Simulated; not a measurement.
## CeSiO₄ (zircon start) from one functional to the next

The compound was started in one structure type and brought to zero pressure at each level (plane-wave PAW code unnamed, Gaussian smearing of 0.05 eV, scalar-relativistic unless SOC, spin–orbit coupling, is named).

Whether the compound forms in this structure isn't claimed.

The cell at PBE (neighbours within 15 % of each site's shortest distance, so a longer bond may be listed from one end only): Symmetry: I4_1/amd, No. 141, tetragonal system. Conventional cell: a = 7.058 Å, b = 7.058 Å, c = 6.270 Å, α = 90.00°, β = 90.00°, γ = 90.00°. Si (site symmetry -4m2) is surrounded by 4 O at 1.65 Å. Ce (site symmetry -4m2) is surrounded by 8 O at 2.32 to 2.43 Å. O (site symmetry m) is surrounded by 1 Si at 1.65 Å.

```csv
level,cutoff (eV),k-mesh,final group,a (Å),c (Å),V (Å³/atom),gap (eV),B0 (GPa),E_f (eV/atom)
PBE,420,6×6×6,I4_1/amd,7.058,6.270,13.01,1.48,–,-3.08
```

Predict the results of r²SCAN (500 eV, 4×4×4 mesh).

final group I4_1/amd, a (Å) 6.994, c (Å) 6.236, V (Å³/atom) 12.71, gap (eV) 1.85, B0 (GPa) 162, E_f (eV/atom) -3.35.

Volumes against PBE: r²SCAN −2.3 %. r²SCAN widens the gap by 0.37 eV over PBE, as meta-GGAs in the generalised Kohn–Sham scheme often do. The formation energy spans 0.27 eV/atom over the functionals (r²SCAN lowest, PBE highest); the spread holds the functional's effect on the elements as well as on the compound.

The heavy elements are treated without spin–orbit coupling. The PAW datasets are PBE ones. Gaps are (generalised) Kohn–Sham gaps. E_f is the formation energy from the elements run alike, at 0 K, without zero-point energy or any correction for the binding of gas molecules; it is good to about 0.01 eV/atom as a calculation, less where an element has an open f shell.

All runs used the PAW datasets of the set soft_2.

Wall times with 12 atoms in the input, where recorded: PBE fixed-volume relaxation (7 runs), 20 to 33 s each; PBE single point, 34 s; r2SCAN fixed-volume relaxation (5 runs), 35 to 44 s each; r2SCAN single point, 39 s. They ran on 4 threads of Arm Neoverse V1. Launch command: `dft run input.yaml --threads 4 --pin off --max-ram 8192MiB --backend cpu --events-out ev --progress --plain --runs-dir out`. The times give a sense of scale, and aren't a controlled comparison. The hosts were shared, and the program was a development build.
